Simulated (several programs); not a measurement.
**What each method gives for ZrO2 (1T monolayer)**

ZrO2 (1T monolayer), relaxed with r2SCAN in the unnamed code, was computed with several methods. The sheet's in-plane cell has a = 3.266 Å, b = 3.266 Å (γ = 120.0°), and its outermost atoms lie 1.91 Å apart along the normal. Around Zr lie 6 O at 2.11 Å; around O lie 3 Zr at 2.11 Å. The calculation is spin-unpolarised, and the structure need not be a phase that has been made.

```
Zr O
1.0
     3.26611    0.00000    0.00000
    -1.63305    2.82853    0.00000
     0.00000    0.00000   29.28267
Zr O
1 2
Direct
  0.00000 0.00000 0.30735
  0.33333 0.66667 0.33996
  0.66667 0.33333 0.27474
```
Two periodic directions, a and b.

Gaps and times are for a single point on this cell. Times are rough, from shared hosts (Arm Neoverse V1). PM6 (MOPAC), PM7 (MOPAC), GFN1-xTB (tblite), GFN2-xTB (tblite) treat a cluster of cells at its zone centre, which samples few k points: where these miss a band edge, the gap comes out too large for that reason alone. Gaps from k meshes are read at a limited set of points (mesh, symmetry points, PBE's band edges), so each method's own least gap may be somewhat smaller. xTB and the PM methods were fitted mostly to molecules, and can miss a solid's gap by electronvolts. Minimal bases can be far off for gaps. Times of the plane-wave ladder aren't listed, since it ran on unlike processors and cards. GLLB-SC's gap includes the derivative discontinuity. d marks a direct gap, i an indirect one (no mark: not told apart), a dash a value that wasn't computed or didn't pass its checks.

| method | kind | gap (eV) | atoms computed | processor time |
| --- | --- | --- | --- | --- |
| PM7 (MOPAC) | semi-empirical | 10.16 | cluster | – |
| GFN1-xTB (tblite) | tight binding | 2.69 | cluster | – |
| GFN2-xTB (tblite) | tight binding | 3.12 | cluster | – |
| PM6 (MOPAC) | semi-empirical | 6.98 | cluster | – |
| light PBE (260 eV and a coarse mesh) | light plane-wave | 4.44 i | 3 | 2.2 s |
| PBE | semilocal | 4.46 i | 3 | – |
| PBE/single zeta (GPAW) | small basis | 3.75 i | 3 | – |
| r2SCAN | semilocal | 4.98 i | 3 | – |
| PBE+SOC | semilocal | 4.47 i | 3 | – |
| LDA | semilocal | 4.37 i | 3 | – |
| HSE06 | hybrid | 6.12 i | 3 | – |
| GLLB-SC (GPAW) | model potential | 7.69 | 3 | – |
| PBE0 | hybrid | 6.90 i | 3 | – |

Against HSE06 (6.12 eV) and with closed or daggered gaps left aside, the nearest gap at the points sampled is that of PBE0 (+0.78 eV) and the farthest that of PM7 (MOPAC) (+4.04 eV). HSE06 is only a yardstick of convenience: for gaps this wide it usually falls short of measured ones, so a larger value can be the better one.

Only the rows marked +SOC include spin-orbit coupling.
